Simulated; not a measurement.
MgSiO3 (cubic perovskite), relaxed with r2SCAN: it is cubic, Pm-3m (No. 221); conventional cell a = 3.496 Å, 8.54 Å³ an atom. Around Mg lie 12 O at 2.47 Å; around Si lie 6 O at 1.75 Å; around O lie 2 Si at 1.75 Å and 4 Mg at 2.47 Å. The cell was then strained (x, y and z are the cube axes), with the atoms relaxed again; stress is positive in compression. All values are calculated for a non-magnetic cell, which may be hypothetical.

- Isotropic -0.5 % on every length: the pressure changes by +3.94 GPa, and the HSE06 gap (R → Γ) goes from 4.352 to 4.413 eV.
- Epitaxial strain of +1.5 % in the (001) plane: the free normal strain is -1.31 % and the in-plane stress changes by -5.74 GPa.

What bulk modulus does the isotropic step give?
Δ ln V = 3 ln(0.9950) = -0.0150, so B ≈ −ΔP/Δ ln V = 262 GPa.

Give the volume deformation potential of that gap and its pressure coefficient.
a_V = ΔE_g/Δ ln V = (+0.061)/(-0.0150) = -4.06 eV; dE_g/dP = −a_V/B = +15 meV/GPa, with HSE06's gap and r2SCAN's modulus.

What do the film's normal strain and stress say about the elastic constants?
ε⊥/ε∥ = (-0.0131)/(+0.0150) = -0.87, which linear elasticity sets to −2C₁₂/C₁₁. The biaxial modulus is M = −Δσ/ε∥ = 383 GPa.

How much elastic energy does the film store, with 8.54 Å³ an atom?
u = M ε∥² = −Δσ ε∥ = +5.74 × (+0.0150) = 0.0861 GPa, and 1 GPa Å³ is 6.2415 meV: 4.59 meV an atom. The total energies of the two runs differ by 4.66 meV an atom.

The meshes of the hybrids are coarse, so their gaps aren't converged to the digits shown.

Wall-clock times with 5 atoms in the input: r2SCAN single point (3 runs), 3.5 to 7.2 s each; HSE06 single point (2 runs), 16 to 18 s each. They ran on 2 threads (processor not recorded). Launch command: `dft run input.yaml --threads 2 --pin off --max-ram 2211MiB --backend cpu --events-out ev --progress --plain --runs-dir out`. Each time covers all that its run computed. The program was a development build.
